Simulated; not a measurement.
**BeTe2 under compression: one row to predict**

It was reached by relaxing an invented guess, and it needn't be the stable form of this composition.

Computed with DFT PBE, scalar-relativistic, plane waves, PAW. Settings of the last relaxation (6-atom cell): 420 eV, 10×10×10 k points, Gaussian smearing of 0.01 eV, no spin polarisation.

```
Be Te
1.0
    -2.30032    5.00066    3.40112
     2.30032   -5.00066    3.40112
     2.30032    5.00066   -3.40112
Be Te
2 4
Direct
  0.75000 0.75000 0.00000
  0.25000 0.25000 0.00000
  0.38535 0.80588 0.19122
  0.88535 0.69412 0.57947
  0.11465 0.30588 0.42053
  0.61465 0.19412 0.80878
```

The cell was set to several volumes, with shape and atoms relaxed at each where symmetry leaves them free. Pressure is positive in compression, and energies count from the lowest row.

```csv
row,V (Å³/atom),P (GPa),ΔE (meV/atom),gap on mesh (eV)
1,22.952,6.24,52.6,0.05
2,23.735,4.18,27.4,0.09
3,24.517,?,?,?
4,25.300,1.11,2.6,0.18
5,26.082,0.00,0.0,0.23
6,26.865,-0.84,2.2,0.27
7,27.647,-1.43,7.8,0.32
8,28.691,-1.84,18.6,0.39
```

**Question.** Find B = −V·ΔP/ΔV from rows 4 and 6 and from rows 1 and 2, and from the two its slope B′ and its value B0 at zero pressure.

**Answer.** Rows 4 and 6 give −(25.300 + 26.865)/2 × (-0.84 − (1.11))/(26.865 − 25.300) = 32.5 GPa at a mean pressure of 0.14 GPa. Rows 1 and 2 give −(22.952 + 23.735)/2 × (4.18 − (6.24))/(23.735 − 22.952) = 61.4 GPa at a mean pressure of 5.21 GPa. So B′ = (61.4 − 32.5)/(5.21 − (0.14)) = 5.70 and B0 = 32.5 − 5.70 × (0.14) = 31.7 GPa. A third-order Birch–Murnaghan fit to all the energies gives B0 = 30.6 GPa and B′ = 7.8.

**Question.** Estimate the pressure and energy of row 3.

**Answer.** From row 5, V0 = 26.082 × (1 + (0.00)/31.7) = 26.082 Å³/atom. Murnaghan's form P = (B0/B′)·[(V0/V)^B′ − 1] gives (31.7/5.70) × [(26.082/24.517)^5.70 − 1] = 2.35 GPa; the computed pressure is 2.48 GPa, so the estimate is off by -0.13 GPa. The work of compression from row 4, with the mean of the two pressures, gives ΔE = 2.6 + (2.35 + 1.11)/2 × (25.300 − 24.517)/160.2 × 1000 = 11.1 meV/atom (1 eV/Å³ = 160.2 GPa); the computed value is 11.2 meV/atom. Its gap on the mesh is 0.14 eV.

Weakly bound directions are ill-defined at this level, which has no dispersion term. These runs have no spin–orbit coupling, which can matter for Te. Kohn–Sham gaps at this level usually fall short of measured ones. The missing spin–orbit coupling can work the other way here. Small gaps are read on the mesh alone, and bands can cross between its points. All volumes keep the k mesh of the relaxed cell. A later test with randomly moved atoms came back to the same energy, though modes that don't fit the test's cell weren't probed.

Wall times with 6 atoms in the input, where recorded: PBE cell relaxation (2 runs), 23 s to 2.4 min each; PBE fixed-volume relaxation (7 runs), 1.8 to 2.6 min each. They ran on one thread of AMD EPYC 9R45 (Zen 5). Launch command: `dft run input.yaml --threads 1 --pin off --max-ram 2560MiB --backend cpu --events-out ev --progress --plain --runs-dir out`. Each time covers all that its run computed. The hosts were shared with other jobs. The program was a development build.
